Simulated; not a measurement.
ZrSSe (Janus 2H monolayer), relaxed with r2SCAN: 5 runs in a plane-wave code, each a calculation of independent-particle optics. In-plane lattice: a = 3.643 Å, b = 3.643 Å, γ = 120.0°; thickness between the outer nuclei 3.23 Å. Around Zr lie 3 S at 2.58 Å and 3 Se at 2.72 Å; around S lie 3 Zr at 2.58 Å; around Se lie 3 Zr at 2.72 Å. Note: simulated data, non-magnetic, for a generated structure that need not be the stable one.

```
Zr S Se
1.0
     3.64348    0.00000    0.00000
    -1.82174    3.15534    0.00000
     0.00000    0.00000   31.13415
Zr S Se
1 1 1
Direct
  0.33333 0.66667 0.29157
  0.66667 0.33333 0.33970
  0.66667 0.33333 0.23595
```
The sheet repeats along a and b alone.

On meshes this coarse, single peaks can be features of the mesh. No local fields, no excitons; the zone sum runs over the cells of the mesh, and ε∞ includes the bands left out of the spectrum. Up to four peaks are listed, those above 15 % of the tallest and inside the complete range; the four can differ from row to row. Rows marked drawn have settings drawn at random (some not listed).

```tsv
functional	k mesh	broadening (eV)	scissors (eV)	range (eV)	settings	direct gap on the mesh before scissors (eV)	ε∞ xx	ε∞ yy	ε∞ zz	complete up to (eV)	tallest peaks of mean ε₂ (eV)
PBE	6×6×1	0.1	0.00	0–12	chosen	1.16	3.10	3.10	2.56	12.0	1.45 3.60 3.90 4.15
r2SCAN	6×6×1	0.1	0.00	0–12	chosen	1.46	2.69	2.69	2.35	12.0	1.75 3.95 4.20 4.50
PBE	6×6×1	0.1	0.85 (to HSE06)	0–12	chosen	1.16	2.65	2.65	2.26	12.0	2.30 4.45 4.75 5.00
PBEsol	6×6×1	0.15	0.00	0–20	drawn	1.11	3.25	3.25	2.61	20.0	1.40 3.80 5.20 6.40
PBE	12×12×1	0.15	1.00	0–30	drawn	1.16	2.60	2.60	2.23	30.0	2.50 4.80 6.30 7.40
```

A sheet's ε refers to the whole height of the cell: ε − 1 falls as one over that height, zz lacks the depolarisation, and means are over the plane.

The fundamental gap is indirect (0.99 eV with PBE on 6×6×1); the table holds the direct one.

Spin-orbit coupling is left out.

Cost: 5 timed runs behind this (inputs of 3 atoms) took 20 s to 1.9 min of wall time each (median 39 s), on 2 threads of AMD EPYC 7R13 (Zen 3). Launch command: `dft run input.yaml --threads 2 --pin off --max-ram 29491MiB --backend cpu --events-out ev --progress --plain --runs-dir out`. The hosts were shared with other jobs. The program was a development build.
